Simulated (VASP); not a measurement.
Runs of VASP 6.6.1 on HfSi2. It takes space group Pn-3m (No. 224, cubic). Conventional cell: a = 5.934 Å, b = 5.934 Å, c = 5.934 Å, α = 90.00°, β = 90.00°, γ = 90.00°. Hf (site symmetry -43m) is surrounded by 4 Si at 2.57 Å. Around Si (site symmetry -3m) lie 2 Hf at 2.57 Å. The cell was built by a generator and needn't be a form met in nature.

```tsv
task	cell	k mesh	cutoff (eV)	gap on the mesh (eV)	pressure (GPa)	relaxed volume (Å³/atom)
relaxation of cell and atoms	relaxed	6 × 6 × 6	600	none	0.0	(a)
single point	Pn-3m, 34.63 Å³/atom	6 × 6 × 6	520	none	0.0	-
single point	Pn-3m, 34.83 Å³/atom	4 × 4 × 4	520	none	-0.3	-
relaxation of cell and atoms	relaxed	4 × 4 × 4	600	none	0.1	34.49
```

Alike in all rows: level PBE; potentials or basis VASP PAW PBE potentials, release 64 (Hf_pv, Si); no spin polarisation; smearing gaussian 0.1 eV.

Task: Estimate the missing entries.

Result: (a) 34.64.

Caveats: the volume moved by over 15 % at a fixed basis, so the end points are rough (some runs).

A k mesh can miss the band edges, and the runs leave out spin-orbit coupling on Hf.

A gap of «none» marks a metal or a gap under the smearing width.

Wall times with 6 atoms in the input: PBE single point (2 runs), 35 to 83 s each; PBE cell relaxation (2 runs), 63 s to 3.1 min each. They ran on one MPI rank of AMD EPYC 9R45 (Zen 5). Launch command: `mpirun -np 1 vasp_std > vasp.out`. This isn't a like-for-like benchmark. The hosts were shared with other jobs, which can slow a run.
